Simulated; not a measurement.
The calculation used an electronic-structure code, DFT PBE, scalar-relativistic, plane waves, PAW. All cells share a 420 eV cutoff and Γ-centred k meshes spaced at most about 0.3 Å⁻¹ (about 0.25 or finer for metals, 2π included). No spin polarisation.

Each guess is relaxed in cell and atoms at zero pressure, on a coarse mesh first where it starts far from rest and then on a converged one. The steps can't lower the symmetry of the start, but it can rise. Energies are static (0 K, no zero-point motion).

Two unrelaxed guesses for Be3Se2O:

A.

```cif
data_structure
_symmetry_space_group_name_H-M 'P6/mmm'
_symmetry_Int_Tables_number 191
_cell_length_a 4.3695
_cell_length_b 4.3695
_cell_length_c 6.0106
_cell_angle_alpha 90.000
_cell_angle_beta 90.000
_cell_angle_gamma 120.000
_cell_volume 99.38
loop_
_atom_site_label
_atom_site_type_symbol
_atom_site_symmetry_multiplicity
_atom_site_Wyckoff_symbol
_atom_site_fract_x
_atom_site_fract_y
_atom_site_fract_z
_atom_site_occupancy
Be1 Be 3 g 0.50000 0.00000 0.50000 1
Se1 Se 2 e 0.00000 0.00000 0.28611 1
O1 O 1 a 0.00000 0.00000 0.00000 1
```

B.

```cif
data_structure
_symmetry_space_group_name_H-M 'I4/mmm'
_symmetry_Int_Tables_number 139
_cell_length_a 3.8204
_cell_length_b 3.8204
_cell_length_c 9.6852
_cell_angle_alpha 90.000
_cell_angle_beta 90.000
_cell_angle_gamma 90.000
_cell_volume 141.36
loop_
_atom_site_label
_atom_site_type_symbol
_atom_site_symmetry_multiplicity
_atom_site_Wyckoff_symbol
_atom_site_fract_x
_atom_site_fract_y
_atom_site_fract_z
_atom_site_occupancy
Be1 Be 4 d 0.00000 0.50000 0.25000 1
Be2 Be 2 b 0.50000 0.50000 0.00000 1
Se1 Se 4 e 0.50000 0.50000 0.19071 1
O1 O 2 a 0.00000 0.00000 0.00000 1
```

Question: Do they relax into the same structure? If not, which is lower?

Answer: No. B ends lower, by 0.43 eV/atom. A: P6/mmm at 16.6 Å³/atom → P6/mmm at 17.0 Å³/atom; B: I4/mmm at 11.8 Å³/atom → I4/mmm at 13.9 Å³/atom. The shortest distance is 1.92 Å (Se–O) in the end of A and 2.17 Å (Be–Se) in the end of B. End of A. Conventional cell: a = 4.158 Å, c = 6.820 Å. Be is surrounded by 4 Be at 2.08 Å and 4 Se at 2.56 Å; Se is surrounded by 1 O at 1.92 Å and 6 Be at 2.56 Å; O has 2 Se at 1.92 Å. End of B. Conventional cell: a = 3.254 Å, c = 15.799 Å. Be on a site of symmetry -4m2 is surrounded by 4 Se at 2.17 Å and 4 Be at 2.30 Å; around Se lie 4 Be at 2.17 Å and 1 Be at 2.51 Å; O has 4 Be at 2.30 Å (long contacts); 1 more site not described.

Cells without such a test can be saddle points. Shaken at random and relaxed again, the end of A falls into a cell with space group P1 (No. 1), 124 meV/atom lower, so it is a saddle point or a shallow minimum. Neither end is the lowest form computed: that has space group P1 (No. 1) and lies 0.93 eV/atom below the better end. Some structure types and database cells were kept out of the candidates from the start, so a known form may be missing.
